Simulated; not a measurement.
The calculation used DFT PBE, scalar-relativistic, plane waves, PAW. All cells share a 420 eV cutoff and Γ-centred k meshes spaced at most about 0.3 Å⁻¹ (about 0.25 or finer for metals, 2π included). No spin polarisation in the final relaxations.

These are static total energies at zero pressure. All come from trial cells, and lower structures may exist.

Question: Order these relaxed structures of Al₄Co₃Ru by energy, lowest first, with the energy over the lowest of them.
A.

```xyz
8
Lattice="-2.8971 2.8971 2.8971 2.8971 -2.8971 2.8971 2.8971 2.8971 -2.8971" Properties=species:S:1:pos:R:3 pbc="T T T"
Al    1.4486    1.4486    1.4486
Al    1.4486   -1.4486    1.4486
Al   -1.4486    1.4486    1.4486
Al    1.4486    1.4486   -1.4486
Co    0.0000    2.8971    0.0000
Co    2.8971    0.0000    0.0000
Co    0.0000    0.0000    2.8971
Ru    0.0000    0.0000    0.0000
```

B.

```xyz
8
Lattice="5.7747 0.0000 0.0000 0.0000 5.7747 0.0000 0.0000 0.0000 2.9181" Properties=species:S:1:pos:R:3 pbc="T T T"
Al    4.3140    4.3140    0.0000
Al    4.3140    1.4607    0.0000
Al    1.4607    4.3140    0.0000
Al    1.4607    1.4607    0.0000
Co    0.0000    2.8874    1.4591
Co    2.8874    0.0000    1.4591
Co    2.8874    2.8874    1.4591
Ru    0.0000    0.0000    1.4591
```

Answer: A (0 meV/atom), B (13 meV/atom). Forms: A Im-3m; B P4/mmm. Counting all near atoms (those within 1.25 times the shortest distance at each site; a plus sign parts nearer from farther groups): A has Al 8+6, Co 8+6, Ru 8+6; B has Al 8+6, Co 8+6, Ru 8+6.

The k mesh leaves some 4 meV/atom of noise in the energy of each metallic cell. Trial moments died out on the coarse mesh in Im-3m and P4/mmm; another magnetic start might hold. With atoms moved at random, P4/mmm came back. Other cells relaxed within their symmetry can be saddle points. Some structure types and database cells were kept out of the candidates from the start, so a known form may be missing.

Wall times with 8 atoms in the input, where recorded: PBE single point (2 runs), 3.9 to 24 s each; PBE cell relaxation (2 runs), 16 to 36 s each. They ran on one thread of AMD EPYC 9R45 (Zen 5). Launch command: `dft run input.yaml --threads 1 --pin off --max-ram 2560MiB --backend cpu --events-out ev --progress --plain --runs-dir out`. This isn't a like-for-like benchmark. The hosts were shared, and the program was a development build.
